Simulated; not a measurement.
## Energy, volume and coordination in As₃Se

All numbers below come from DFT PBE, scalar-relativistic, plane waves, PAW. All cells share a 420 eV cutoff and Γ-centred k meshes spaced at most about 0.3 Å⁻¹ (about 0.25 or finer for metals, 2π included). No spin polarisation.

These are static total energies at zero pressure. Rows are sorted by volume; energies count from the lowest form computed. Coordination counts As atoms around Se (those within 1.25 times the shortest such distance or 1.15 times the sum of covalent radii; a plus sign parts nearer from farther groups; the shortest distance is added where it is long for a bond). The table shows 5 of 7 forms computed.

```csv
row,form,source,atoms,coordination,V (Å³/atom),gap on mesh (eV),ΔE (meV/atom)
1,R-3c,invented,8,Se 6,21.9,0,277
2,Pmm2,invented,4,Se 6,21.9,0,?
3,P2_1/m,invented,8,Se 1+2,23.3,0,0
4,P-31m,invented,8,Se 6 from 2.8 Å,23.7,0,60
5,R-3m,invented,8,Se 3,24.5,0,50
```

The cell of row 2:

```cif
data_structure
_symmetry_space_group_name_H-M 'Pmm2'
_symmetry_Int_Tables_number 25
_cell_length_a 3.7995
_cell_length_b 5.5500
_cell_length_c 4.1519
_cell_angle_alpha 90.000
_cell_angle_beta 90.000
_cell_angle_gamma 90.000
_cell_volume 87.55
loop_
_atom_site_label
_atom_site_type_symbol
_atom_site_symmetry_multiplicity
_atom_site_Wyckoff_symbol
_atom_site_fract_x
_atom_site_fract_y
_atom_site_fract_z
_atom_site_occupancy
As1 As 1 d 0.50000 0.50000 0.62309 1
As2 As 1 b 0.00000 0.50000 0.22144 1
As3 As 1 c 0.50000 0.00000 0.66955 1
Se1 Se 1 a 0.00000 0.00000 0.16592 1
```

**Question.** How far above the lowest form does the open row lie?

**Answer.** 54 meV/atom, which puts it level, within the accuracy, with row 5 and below row 4. Counting As atoms around Se, row 2 has Se 6 and the lowest form (row 3) has Se 1+2. Row 2 and the lowest form (row 3) both hold As–As chains.

An observed structure of this formula, if there is one, may be missing.

For metals, differences of a few meV/atom aren't resolved. Weakly bound directions are ill-defined at this level, which has no dispersion term (R-3m), and this can change margins and order among such cells. In Pmm2 an odd number of electrons in the primitive cell allows no gap without spin; a larger cell or a magnetic state could open one. Cells relaxed within their symmetry can be saddle points. Some types were kept out of the candidates beforehand, so the set may lack a known form.

Neither density nor the number of arsenic neighbours around selenium sets the energy alone. R-3c and Pmm2 share a volume of 21.9 Å³/atom and sixfold selenium, yet lie 277 and 54 meV/atom above the lowest form, so the difference probably comes from the arsenic framework and how evenly the bonds are shared. That the lowest form has selenium with one near and two farther neighbours fits the usual chemistry: selenium needs only two covalent bonds and arsenic three, with the remaining valence electrons in lone pairs. Six neighbours force the p electrons into delocalised, electron-rich bonding, which a distortion into short and long contacts can relieve.

The absence of a gap in every row suggests that none of these cells completes this localisation, whereas known arsenic selenides, with their saturated bonds, are semiconductors. A bond-saturated network or a packing of cages could therefore lie lower still. The ranking also says nothing about stability against separation into arsenic and a selenide richer in selenium.
